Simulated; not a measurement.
## Migration: Li started in the widest void in rocksalt MgO, 65 atoms, charge 0

All numbers below come from DFT, PBEsol, PAW, plane waves.

Command:

```sh
dft run in.yaml --threads 8 --pin off --max-ram 118750MiB --runs-dir r --events-out ev --progress --plain --backend cuda --devices 0,
```

The input less its lattice and atoms (starting moments on atoms near the defect: 1 μB in all):

```yaml
crystal:
  symmetry: { detect: false }
kpoints:
  mp_grid: { grid: [1, 1, 1], shift: [0.25, 0.25, 0.25] }
hamiltonian:
  xc: pbesol
magnetization:
  spin_polarized: true
scf:
  occupations: { method: fermi_dirac, width: 0.01 }
neb:
  images: 5
  f_tol: 0.06
  max_iterations: 90
  relax_end_points: true
```

First end, relaxed:

```xyz
65
Lattice="8.4288 0.0000 0.0000 0.0000 8.4288 0.0000 0.0000 0.0000 8.4288" Properties=species:S:1:pos:R:3 pbc="T T T"
O     2.1114    0.0024    0.0098
O     2.0972    8.4000    4.2286
O     2.0973    4.2212    8.4071
O     2.1328    4.1845    4.1927
O     6.3232    8.4241    0.0028
O     6.3160    0.0021    4.2151
O     6.3159    4.2079    0.0097
O     6.3475    4.2211    4.2285
O     0.0063    2.1075    0.0099
O     8.4033    2.0932    4.2286
O     8.4281    6.3193    0.0029
O     0.0064    6.3119    4.2152
O     4.2252    2.0932    8.4066
O     4.1895    2.1284    4.1932
O     4.2116    6.3120    0.0098
O     4.2249    6.3438    4.2286
O     0.0064    0.0025    2.1149
O     8.4281    8.4243    6.3266
O     8.4036    4.2211    2.1008
O     0.0062    4.2077    6.3195
O     4.2250    8.3997    2.1008
O     4.2117    0.0022    6.3194
O     4.1889    4.1849    2.1357
O     4.2250    4.2211    6.3514
O     2.1341    2.1301    2.1369
O     2.0973    2.0934    6.3517
O     2.0975    6.3438    2.1011
O     2.1113    6.3118    6.3191
O     6.3479    2.0936    2.1007
O     6.3159    2.1074    6.3194
O     6.3156    6.3117    2.1149
O     6.3230    6.3190    6.3265
Mg    8.4286    8.4246    0.0036
Mg    8.4048    8.4011    4.2230
Mg    8.4050    4.2156    8.4084
Mg    0.0018    4.2111    4.2185
Mg    4.2196    8.4008    8.4084
Mg    4.2150    8.4270    4.2183
Mg    4.2149    4.2111    0.0053
Mg    4.3581    4.3547    4.3621
Mg    2.1075    2.1034    0.0055
Mg    1.9642    1.9611    4.3621
Mg    2.1029    6.3425    8.4082
Mg    2.1071    6.3167    4.2185
Mg    6.3463    2.0990    8.4081
Mg    6.3204    2.1036    4.2185
Mg    6.3230    6.3190    0.0033
Mg    6.3466    6.3426    4.2230
Mg    2.1075    8.4270    2.1111
Mg    2.1029    8.4008    6.3499
Mg    1.9649    4.3539    1.9682
Mg    2.1072    4.2110    6.3241
Mg    6.3464    8.4009    2.1066
Mg    6.3229    8.4245    6.3264
Mg    6.3205    4.2108    2.1108
Mg    6.3466    4.2157    6.3502
Mg    0.0018    2.1035    2.1106
Mg    8.4043    2.0988    6.3503
Mg    8.4048    6.3423    2.1064
Mg    8.4285    6.3191    6.3265
Mg    4.3582    1.9607    1.9674
Mg    4.2152    2.1033    6.3241
Mg    4.2149    6.3167    2.1106
Mg    4.2195    6.3428    6.3501
Li    3.1621    3.1567    3.1654
```

The last end differs by the jump below and was relaxed too.

Atom 65 (Li) jumps. The converged band:

```csv
image,path length (Å),energy (eV),x of the mover (Å),y (Å),z (Å)
0,0.00,0.000,3.162,3.157,3.165
1,0.44,0.274,3.162,3.158,3.446
2,0.88,0.983,3.162,3.157,3.811
3,1.32,1.425,3.161,3.157,4.218
4,1.75,0.983,3.161,3.157,4.626
5,2.19,0.273,3.161,3.157,4.991
6,2.63,0.000,3.161,3.157,5.272
```

Highest image (3):

```
O Mg Li
1.0
     8.42881    0.00000    0.00000
     0.00000    8.42881    0.00000
     0.00000    0.00000    8.42881
O Mg Li
32 32 1
Direct
  0.25008 0.00141 0.00045
  0.24640 0.98804 0.50046
  0.25191 0.49772 0.00047
  0.23666 0.51297 0.50047
  0.74986 0.99977 0.00047
  0.75092 0.99871 0.50047
  0.74822 0.49955 0.00049
  0.76159 0.50323 0.50047
  0.00189 0.24962 0.00045
  0.98849 0.24594 0.50046
  0.00024 0.74939 0.00047
  0.99918 0.75046 0.50047
  0.49820 0.25144 0.00047
  0.51347 0.23619 0.50047
  0.50001 0.74775 0.00049
  0.50369 0.76113 0.50047
  0.00008 0.99962 0.25049
  0.00012 0.99965 0.75044
  0.99999 0.49919 0.24854
  0.00000 0.49918 0.75243
  0.49967 0.99952 0.24854
  0.49966 0.99954 0.75243
  0.49970 0.49924 0.26332
  0.49958 0.49912 0.73754
  0.25052 0.25005 0.26339
  0.25039 0.24993 0.73761
  0.25045 0.74963 0.24850
  0.25044 0.74964 0.75240
  0.75011 0.24998 0.24850
  0.75012 0.24996 0.75240
  0.74999 0.74951 0.25050
  0.75001 0.74955 0.75045
  0.99967 0.99920 0.00047
  0.99148 0.99102 0.50045
  0.00069 0.49982 0.00049
  0.99941 0.50153 0.50047
  0.50030 0.00021 0.00049
  0.50199 0.99894 0.50047
  0.49976 0.49929 0.00050
  0.53927 0.53882 0.50044
  0.25034 0.24987 0.00045
  0.21080 0.21036 0.50050
  0.24981 0.74896 0.00046
  0.24810 0.75022 0.50046
  0.74942 0.24935 0.00046
  0.75069 0.24764 0.50046
  0.75043 0.74996 0.00047
  0.75861 0.75814 0.50049
  0.25017 0.99586 0.24743
  0.25015 0.99586 0.75350
  0.24732 0.50229 0.25058
  0.24734 0.50231 0.75037
  0.74982 0.99979 0.24886
  0.74985 0.99981 0.75208
  0.75377 0.49948 0.24744
  0.75377 0.49947 0.75351
  0.99632 0.24970 0.24741
  0.99632 0.24968 0.75351
  0.00026 0.74936 0.24886
  0.00027 0.74937 0.75208
  0.50276 0.24686 0.25057
  0.50279 0.24687 0.75037
  0.49995 0.75331 0.24744
  0.49994 0.75331 0.75352
  0.37506 0.37456 0.50047
```

Task: What are the barriers forward and back?

Result: 1.425 eV forward and 1.425 eV back, at the single k point (¼, ¼, ¼) without its symmetry partners. The one k point singles out an axis, so the ends can be distorted along it and jumps that symmetry makes equal can differ. A level is partly filled at the highest image, and the barrier includes the smearing. The highest image climbed; that it is a first-order saddle isn't proved.

Time: 40 s of wall time on one NVIDIA GB300 with 8 processor threads, on a host shared with other runs; peak host memory 2.4 GiB.
